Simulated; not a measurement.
## Polymorphs of TmB₃Au

The calculation used an electronic-structure code, DFT PBE, scalar-relativistic, plane waves, PAW, and for the lanthanide a 4f-in-core norm-conserving potential. All cells share a 690 eV cutoff and Γ-centred k meshes spaced at most about 0.3 Å⁻¹ (about 0.25 or finer for metals, 2π included). No spin polarisation.

Energies over the elements count from the elements' standard structures at the same level, with no fitted energy shifts.

Temperature and zero-point effects are left out. Only the structures computed here compete, so a lower one can exist. For metals, differences of a few meV/atom aren't resolved. These runs have no spin–orbit coupling, which can matter for Au.

Invented guesses were relaxed alike, and ends that match in structure were merged. ΔE counts from the first row. Coordination counts B atoms around Au and Tm (those within 1.25 times the shortest such distance or 1.15 times the sum of covalent radii, 1.27 where that leaves under three; a plus sign parts nearer from farther groups). The ends were matched against large subsets of the Crystallography Open Database and the Materials Project, so a missing match doesn't prove that a structure is unreported.

```csv
#,reached from,type and space group,atoms,Å³/atom,coordination,ΔE (meV/atom),gap on mesh (eV),in databases
1,RbNiCl3 type (P6_3/mmc),P6_3/mmc (No. 194),10,12.1,"Tm 6+6, Au 6",0,0.00,no match
2,ZrCoH3 type (Cmcm),Cmcm (No. 63),10,12.8,"Tm 8, Au 2",2,0.00,no match
3,"SrNiO3 type (C2), changed on relaxing",Amm2 (No. 38),5,11.8,"Tm 11, Au 2+4",5,0.00,no match
4,"RbSnF3 type (P1), changed on relaxing",R3m (No. 160),5,13.3,"Tm 9, Au 3+3",82,0.00,no match
```

The first two are tied within the noise. The first: Space group P6_3/mmc (No. 194), hexagonal, a = 5.071 Å, c = 5.431 Å. Around Tm lie 6 B at 2.58 Å, 6 B at 2.88 Å and 6 Au at 3.23 Å; around B lie 2 B at 1.67 Å, 2 Au at 2.39 Å, 2 Tm at 2.58 Å and 2 Tm at 2.88 Å; Au has 6 B at 2.39 Å, 2 Au at 2.72 Å and 6 Tm at 3.23 Å. Its energy over the elements is −0.23 eV/atom. It lies below the elements, which doesn't yet make it stable against other compounds or structures. An observed structure of this formula, if there is one, may be missing.

```cif
data_structure
_symmetry_space_group_name_H-M 'P6_3/mmc'
_symmetry_Int_Tables_number 194
_cell_length_a 5.0706
_cell_length_b 5.0706
_cell_length_c 5.4311
_cell_angle_alpha 90.000
_cell_angle_beta 90.000
_cell_angle_gamma 120.000
_cell_volume 120.93
loop_
_atom_site_label
_atom_site_type_symbol
_atom_site_symmetry_multiplicity
_atom_site_Wyckoff_symbol
_atom_site_fract_x
_atom_site_fract_y
_atom_site_fract_z
_atom_site_occupancy
Tm1 Tm 2 d 0.33333 0.66667 0.75000 1
B1 B 6 h 0.22371 0.77629 0.25000 1
Au1 Au 2 a 0.00000 0.00000 0.00000 1
```

The second: Space group Cmcm (No. 63), orthorhombic, a = 3.182 Å, b = 15.476 Å, c = 5.183 Å. Tm is surrounded by 8 B at 2.56–2.66 Å, 2 Tm at 3.18 Å and 6 Au at 3.19–3.25 Å; B on a site of symmetry m2m has 2 B at 1.71 Å, 2 Au at 2.22 Å and 2 Tm at 2.62 Å; around B on a site of symmetry m lie 4 B at 1.71–1.81 Å and 3 Tm at 2.56–2.66 Å; Au has 2 B at 2.22 Å, 4 Au at 3.06–3.18 Å and 6 Tm at 3.19–3.25 Å. Counting B atoms around Au and Tm, the first has Tm 6+6, Au 6 and the second has Tm 8, Au 2. The first holds B–B units of three or more atoms (shortest 1.67 Å); the second holds B–B nets (shortest 1.71 Å). Cells relaxed within their symmetry can be saddle points. Some candidate types were left out of the draw beforehand, so a known form may be missing.

The lanthanide is trivalent by construction, without f bands, f moments or other valences. The reference runs of the other elements, and any phases without the lanthanide, used 420 eV, which shifts energies against them by under 10 meV/atom. The lanthanide's reference is the lowest of its hcp, dhcp and fcc cells.
